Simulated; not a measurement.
Computed with an electronic-structure code, DFT PBE, scalar-relativistic, plane waves, PAW. Settings: cutoff 420 eV, Γ-centred meshes spaced at most about 0.3 Å⁻¹, and about 0.25 Å⁻¹ or finer for metals (2π included), Gaussian smearing. No spin polarisation.

Each guess is relaxed in cell and atoms at zero pressure, on a coarse mesh first where it starts far from rest and then on a converged one. The steps can't lower the symmetry of the start, but it can rise. Energies are static (0 K, no zero-point motion).

Two unrelaxed guesses for AlRu:

A.

```cif
data_structure
_symmetry_space_group_name_H-M 'Fd-3m:1'
_symmetry_Int_Tables_number 227
_cell_length_a 6.0995
_cell_length_b 6.0995
_cell_length_c 6.0995
_cell_angle_alpha 90.000
_cell_angle_beta 90.000
_cell_angle_gamma 90.000
_cell_volume 226.92
loop_
_atom_site_label
_atom_site_type_symbol
_atom_site_symmetry_multiplicity
_atom_site_Wyckoff_symbol
_atom_site_fract_x
_atom_site_fract_y
_atom_site_fract_z
_atom_site_occupancy
Al1 Al 8 b 0.00000 0.00000 0.50000 1
Ru1 Ru 8 a 0.25000 0.25000 0.25000 1
```

B.

```cif
data_structure
_symmetry_space_group_name_H-M 'P-6m2'
_symmetry_Int_Tables_number 187
_cell_length_a 3.0282
_cell_length_b 3.0282
_cell_length_c 2.9553
_cell_angle_alpha 90.000
_cell_angle_beta 90.000
_cell_angle_gamma 120.000
_cell_volume 23.47
loop_
_atom_site_label
_atom_site_type_symbol
_atom_site_symmetry_multiplicity
_atom_site_Wyckoff_symbol
_atom_site_fract_x
_atom_site_fract_y
_atom_site_fract_z
_atom_site_occupancy
Al1 Al 1 a 0.00000 0.00000 0.00000 1
Ru1 Ru 1 f 0.66667 0.33333 0.50000 1
```

Question: Which guess leads to the lower structure, and by how much?

Answer: B ends lower, by 0.31 eV/atom. A: Fd-3m at 14.2 Å³/atom → Fd-3m (NaTl (B32) type) at 14.2 Å³/atom; B: P-6m2 at 11.7 Å³/atom → P-6m2 at 14.1 Å³/atom. Counting all near atoms (those within 1.25 times the shortest distance at each site; a plus sign parts nearer from farther groups), the end of A has Al 8+6, Ru 8+6 and the end of B has Al 6+6, Ru 6+6. End of A. Conventional cell: a = 6.098 Å. Around Al lie 4 Al at 2.64 Å, 4 Ru at 2.64 Å and 6 Ru at 3.05 Å; Ru has 4 Al at 2.64 Å, 4 Ru at 2.64 Å and 6 Al at 3.05 Å. End of B. Conventional cell: a = 2.896 Å, c = 3.889 Å. Around Al lie 6 Ru at 2.56 Å and 6 Al at 2.90 Å; around Ru lie 6 Al at 2.56 Å and 6 Ru at 2.90 Å.

Ends held by symmetry can be saddle points. Neither end is the lowest form computed: that has the caesium chloride type, space group Pm-3m (No. 221), is reached from a cell as deposited in COD and lies 172 meV/atom below the better end. Some types were kept out of the candidates beforehand, so the set may lack a known form.
